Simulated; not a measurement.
Theory: DFT PBE, scalar-relativistic, plane waves, PAW. Settings: cutoff 420 eV, Γ-centred meshes spaced at most about 0.3 Å⁻¹, and about 0.25 Å⁻¹ or finer for metals (2π included), Gaussian smearing. Cells run with spin keep no moment; the others have no spin polarisation.

Each guess is relaxed in cell and atoms at zero pressure, on a coarse mesh first where it starts far from rest and then on a converged one. The steps can't lower the symmetry of the start, but it can rise. Energies are static (0 K, no zero-point motion).

Two unrelaxed guesses for TiSi₃N₄:

A. (collinear spin from parallel moments)

```yaml
crystal:
  lattice:
    - [4.65686, 0.00000, 0.00000]
    - [0.00000, 4.65686, 0.00000]
    - [0.00000, 0.00000, 4.65686]
  atoms:
    - { symbol: Ti, position: [0.50000, 0.50000, 0.50000] }
    - { symbol: Si, position: [0.50000, 0.00000, 0.00000] }
    - { symbol: Si, position: [0.00000, 0.00000, 0.50000] }
    - { symbol: Si, position: [0.00000, 0.50000, 0.00000] }
    - { symbol: N, position: [0.00000, 0.50000, 0.50000] }
    - { symbol: N, position: [0.50000, 0.50000, 0.00000] }
    - { symbol: N, position: [0.00000, 0.00000, 0.00000] }
    - { symbol: N, position: [0.50000, 0.00000, 0.50000] }
```

B. (collinear spin from parallel moments)

```yaml
crystal:
  lattice:
    - [3.29290, -4.65686, 0.00000]
    - [3.29290, 4.65686, 0.00000]
    - [0.00000, 0.00000, 3.29290]
  atoms:
    - { symbol: Ti, position: [0.00000, 0.00000, 0.50000] }
    - { symbol: Si, position: [0.00000, 0.50000, 0.00000] }
    - { symbol: Si, position: [0.50000, 0.50000, 0.50000] }
    - { symbol: Si, position: [0.50000, 0.00000, 0.00000] }
    - { symbol: N, position: [0.75000, 0.75000, 0.00000] }
    - { symbol: N, position: [0.75000, 0.25000, 0.50000] }
    - { symbol: N, position: [0.25000, 0.75000, 0.50000] }
    - { symbol: N, position: [0.25000, 0.25000, 0.00000] }
```

Question: Which guess leads to the lower structure, and by how much?

Answer: B ends lower, by 75 meV/atom. A: Pm-3m at 12.6 Å³/atom → Pm-3m at 9.4 Å³/atom; B: Cmmm at 12.6 Å³/atom → Cmmm at 9.0 Å³/atom. Counting N atoms around Si and Ti (those within 1.25 times the shortest such distance or 1.15 times the sum of covalent radii), the end of A and the end of B both have Ti 6, Si 6. End of A. Conventional cell: a = 4.227 Å. Ti has 6 N at 2.11 Å; around Si lie 6 N at 2.11 Å; N on a site of symmetry m-3m is surrounded by 6 Si at 2.11 Å; 1 more site not described. End of B. Conventional cell: a = 6.094 Å, b = 8.353 Å, c = 2.828 Å. Around Ti lie 6 N at 2.21–2.24 Å, 2 Ti at 2.83 Å and 10 Si at 2.95–3.05 Å; Si on a site of symmetry 2/m is surrounded by 6 N at 2.08–2.10 Å, 8 Si at 2.83–3.05 Å and 4 Ti at 2.95 Å; around N on a site of symmetry 2mm lie 2 Si at 1.93 Å, 2 Si at 2.10 Å and 2 Ti at 2.24 Å; 2 more sites not described.

Cells without such a test can be saddle points. Shaken at random and relaxed again, the end of A falls into a cell with space group Pm (No. 6), 0.73 eV/atom lower and the lowest form computed, so it is a saddle point or a shallow minimum. Some structure types and database cells were kept out of the candidates from the start, so a known form may be missing.
